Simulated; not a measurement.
Theory: DFT PBE, scalar-relativistic, plane waves, PAW. Settings: cutoff 420 eV, Γ-centred meshes spaced at most about 0.3 Å⁻¹, and about 0.25 Å⁻¹ or finer for metals (2π included), Gaussian smearing. No spin polarisation.

Each guess is relaxed in cell and atoms at zero pressure, on a coarse mesh first where it starts far from rest and then on a converged one. The steps can't lower the symmetry of the start, but it can rise. Energies are static (0 K, no zero-point motion).

Two unrelaxed guesses for Si4Sn:

A.

```
Si Sn
1.0
     1.45486    0.83996   11.20029
    -1.45486    0.83996   11.20029
     0.00000   -1.67993   11.20029
Si Sn
4 1
Direct
  0.39453 0.39453 0.39453
  0.79848 0.79848 0.79848
  0.20152 0.20152 0.20152
  0.60547 0.60547 0.60547
  0.00000 0.00000 0.00000
```

B.

```
Si Sn
1.0
     2.91604    0.00000    0.00000
    -1.45802    2.52536    0.00000
     0.00000    0.00000   24.13227
Si Sn
8 2
Cartesian
  1.4580 0.8418 22.9257
  1.4580 0.8418 3.6198
  1.4580 0.8418 8.4463
  1.4580 0.8418 13.2727
  0.0000 1.6836 20.5124
  0.0000 1.6836 1.2066
  0.0000 1.6836 10.8595
  0.0000 1.6836 15.6860
  1.4580 0.8418 18.0992
  0.0000 1.6836 6.0331
```

**Question.** Where do they end, and which end is lower?

**Answer.** A ends lower, by 27 meV/atom. A: R-3m at 16.4 Å³/atom → R-3m at 19.1 Å³/atom; B: P6_3/mmc at 17.8 Å³/atom → P6_3/mmc at 20.0 Å³/atom. Counting Si atoms around Sn (those within 1.25 times the shortest such distance or 1.15 times the sum of covalent radii; the shortest distance is added where it is long for a bond), the end of A has Sn 6 and the end of B has Sn 8 from 3.1 Å. End of A. Conventional cell: a = 3.765 Å, c = 23.328 Å. Around Si on its first site lie 3 Si at 2.42 Å and 3 Sn at 2.93 Å; Si on its second site has 3 Si at 2.42 Å and 3 Si at 2.78 Å; Sn is surrounded by 6 Si at 2.93 Å. End of B. Conventional cell: a = 3.706 Å, c = 16.781 Å. Si on its first site has 3 Si at 2.38 Å, 4 Si at 2.88–2.97 Å and 1 Sn at 3.23 Å; Si on its second site has 3 Si at 2.38 Å, 1 Si at 2.97 Å and 3 Sn at 3.06 Å; around Sn lie 8 Si at 3.06–3.23 Å and 6 Sn at 3.71 Å.

Cells without such a test can be saddle points. Shaken at random and relaxed again, the end of A falls into a cell with space group R-3m (No. 166), 121 meV/atom lower and the lowest form computed, so it is a saddle point or a shallow minimum. Even the lowest of the cells shown lies +0.32 eV/atom against the elements. The k mesh leaves some 4 meV/atom of noise in the energy of each metallic cell. No dispersion correction is applied, so the spacing and binding between layers, chains or molecules are poorly described (P6_3/mmc), and this can change margins and order among such cells. Some types were kept out of the candidates beforehand, so the set may lack a known form.
